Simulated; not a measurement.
**ThSb (rocksalt): zero-pressure volume and bulk modulus with PBE + D3(BJ)**

What volume and stiffness does PBE + D3(BJ) give for ThSb (rocksalt)?

Program: an electronic-structure code. Level of theory: DFT PBE + D3(BJ), scalar-relativistic, plane waves, PAW. These are calculated values, not measurements.

2 further runs of the same task are left out: 1 for a known fault of the program, 1 that didn't finish.

### 1 The structure to begin with

Symmetry: Fm-3m, No. 225, cubic system. Conventional cell: a = 6.318 Å, b = 6.318 Å, c = 6.318 Å, α = 90.00°, β = 90.00°, γ = 90.00°. Around Th (site symmetry m-3m) lie 6 Sb at 3.16 Å. Sb (site symmetry m-3m) is surrounded by 6 Th at 3.16 Å.

As a file:

```
Th Sb
1.0
     0.00000    3.15900    3.15900
     3.15900    0.00000    3.15900
     3.15900    3.15900    0.00000
Th Sb
1 1
Direct
  0.50000 0.50000 0.50000
  0.00000 0.00000 0.00000
```

An earlier run on this cell at PBE gave 2.12 GPa at 31.525 Å³/atom (6×6×6 mesh), no gap.

### 2 At the given cell

Contents of input.yaml:

```yaml
crystal:
  lattice:
    - [0.0, 3.158998374, 3.158998374]
    - [3.158998374, 0.0, 3.158998374]
    - [3.158998374, 3.158998374, 0.0]
  atoms:
    - { symbol: Th, position: [0.5, 0.5, 0.5] }
    - { symbol: Sb, position: [0.0, 0.0, 0.0] }
basis:
  ecutwfc: 420
  ecutrho_ratio: 4
kpoints:
  mp_grid: { grid: [6, 6, 6] }
hamiltonian:
  xc: pbe
  dispersion: d3bj
scf:
  occupations: { method: gaussian, width: 0.05 }
output:
  forces: true
  stress: true
  eigenvalues: true
```

Launch:

```bash
> dft run input.yaml --threads 4 --pin off --max-ram 6144MiB --backend cpu --events-out ev --progress --plain --runs-dir out
```

After this run come: A step to a new volume; A step to a new volume; Volume × 0.98 of the new zero; Volume × 1.02 of the new zero; Volume × 0.96 of the new zero; Volume × 1.04 of the new zero.

Before running it: what results should come out? Wanted: V0; B0; gap on the mesh; dispersion energy.

The runs gave:

| quantity | value |
| --- | --- |
| V0 | 31.345 Å³/atom |
| B0 | 86 GPa |
| gap on the mesh | none (metal) |
| dispersion energy | -501 meV/atom |
| time in all | 3.7 s |

What this shows: PBE + D3(BJ) puts the minimum at 31.34 Å³/atom, -0.6 % from the cell given, which stood at 2.1 GPa under PBE, with a bulk modulus of 86 GPa. Spin–orbit coupling is left out, though the cell holds Th; in elements this heavy it can shift levels and gaps by tenths of an eV.

Time and hardware: 8 of the runs behind this (inputs of 2 atoms) took 0.47 to 0.58 s of wall time each (median 0.53 s), on 4 threads of Arm Neoverse V2. Among them: PBE single point, 0.47 s. The hosts were shared with other jobs. The program was a development build.
